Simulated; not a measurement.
Input

```yaml
crystal:
  lattice:
    - [0.0, 3.3267308154, 3.3267308154]
    - [3.3267308154, 0.0, 3.3267308154]
    - [3.3267308154, 3.3267308154, 0.0]
  atoms:
    - { symbol: Hf, position: [0.125, 0.125, 0.125] }
    - { symbol: Hf, position: [0.875, 0.875, 0.875] }
hamiltonian:
  xc: rpbe
  pseudopotentials:
    kind: paw
    paw:
      Hf: "pseudopotentials/Hf.paw"
basis:
  ecutwfc: 420
  fft_grid_basis: typed
kpoints:
  mp_grid: { grid: [14, 14, 14], shift: [0, 0, 0] }
magnetization:
  spin_polarized: false
scf:
  occupations: { method: fermi_dirac, width: 0.1 }
```

Output

```
Engine: dft, x86_64-unknown-linux-gnu
Pseudopotentials: kind: paw
Pseudopotential: Hf, paw, valence charge 26, recommended cutoff 420 eV (normal) 
Functional definition: RPBE
  parameter kappa = 0.804
  parameter beta = 0.06672455060314922
  exchange = rpbe_x(kappa = kappa, mu = beta*pi^2/3)
  correlation = pbe_c(beta = beta)
Crystal: 2 atoms, lattice volume = 73.635 Å³
Basis set: ecut = 420 eV, 1459 PW (Γ)
Bands: 32, of which v1, the nominal top of the filled ones, is band 26 counted from 1 (25 counted from 0)
Symmetry: 48 space group operations
Space group: Fd-3m (ITA 227), of the structure as read, at distance tolerance 4.2e-5 Å
k-points: 104 of 2744
Non-local potential: Hf, projectors of the file, l = 0: 3, l = 1: 2, l = 2: 2, l = 3: 3
PAW form: soft (Blöchl's): semilocal exchange-correlation on the pseudo side does not see the compensation charge
PAW frozen core: Hf, regenerated for the run's functional, and the local potential with it (the file was generated under x = pbe(κ = 0.804, μ = 0.2195149727645171), c = pbe(β = 0.06672455060314922))
PAW one-centre angular grid: Hf, 590 points (default); XC on 64 Gauss nodes
Initial density: superposition of atomic densities (neutral atoms: chi_scale 0, normalization atom), corrected by the library's trained network
Initial wavefunctions: pseudopotential atomic-orbital guess
Functional: x = rpbe, c = pbe(β = 0.06672455060314922)
SCF iter   1: F=—  HF=-31462.336172 eV  |F-HF|=—  |Δ(HF+E_count)|=         —  Δρ=3.94e-3  dr2=1.91e-2  ethr=1.77e-3  ⟨swp⟩=3.6  Hψ=10600  notcnv=0
SCF iter   2: F=—  HF=-31462.332331 eV  |F-HF|=—  |Δ(HF+E_count)|=   3.84e-3  Δρ=1.31e-3  dr2=1.72e-3  ethr=3.67e-5  ⟨swp⟩=2.0  Hψ=4583  notcnv=0
SCF iter   3: F=—  HF=-31462.332821 eV  |F-HF|=—  |Δ(HF+E_count)|=   4.90e-4  Δρ=3.51e-4  dr2=5.80e-5  ethr=3.32e-6  ⟨swp⟩=2.5  Hψ=5123  notcnv=0
SCF iter   4: F=—  HF=-31462.332932 eV  |F-HF|=—  |Δ(HF+E_count)|=   1.11e-4  Δρ=2.98e-4  dr2=4.78e-5  ethr=1.12e-7  ⟨swp⟩=3.2  Hψ=6898  notcnv=0
SCF iter   5: F=—  HF=-31462.332868 eV  |F-HF|=—  |Δ(HF+E_count)|=   6.33e-5  Δρ=4.25e-5  dr2=8.03e-7  ethr=9.19e-8  ⟨swp⟩=2.4  Hψ=6174  notcnv=0
SCF iter   6: F=-31462.332869 eV  HF=-31462.332869 eV  |F-HF|=1.28e-7  |Δ(HF+E_count)|=   8.47e-7  Δρ=1.44e-5  dr2=5.77e-8  ethr=1.92e-10  ⟨swp⟩=3.6  Hψ=9641  notcnv=0
SCF 1 converged in 6 iterations: F = -31462.332869 eV  dr2 = 5.77e-8
SCF converged after 6 iterations
Free energy (F): -31462.332869 eV
Harris-Foulkes:  -31462.332869 eV  (|F-HF|=1.28e-7)
Internal energy: -31462.164869 eV  (E = F + TS)
E sigma→0 (E₀):  -31462.248869 eV
Entropy (-TS):   -0.168000 eV (-84.000 meV/atom)
Fermi energy:    10.546539 eV
--- Per-component energies (eV) ---
  E_band       = -418.770436
  E_kinetic    = 849.008185
  E_local      = -13827.599450  (includes V_loc(G=0)·N_el)
  E_nonlocal   = -2491.555816
  E_hartree    = 6368.371745
  E_xc         = -598.315275
  E_vxc        = -527.951881  (∫ρ·V_xc dr)
  E_paw        = -13880.698577  (= ΣΔE_a)
  E_vpaw       = 2842.594693  (= ΣTr[D̂ρ^β])
  E_aug_tail   = -0.000002  (compensation charges beyond the density's cutoff)
  E_ewald      = -7881.003725
  E_core_change = -0.371954  (= ΣΔE_core)
  E_smearing   = -0.168000  (= −TS)
  E_closure    = 0.000000  (closes the sum)
  Σ components = -31462.332869   (vs F -31462.332869, Δ=0.00e0)
```

The run behind this (2 atoms in its input) took 3.1 s of wall time on 2 threads (processor not recorded). The program was a development build.
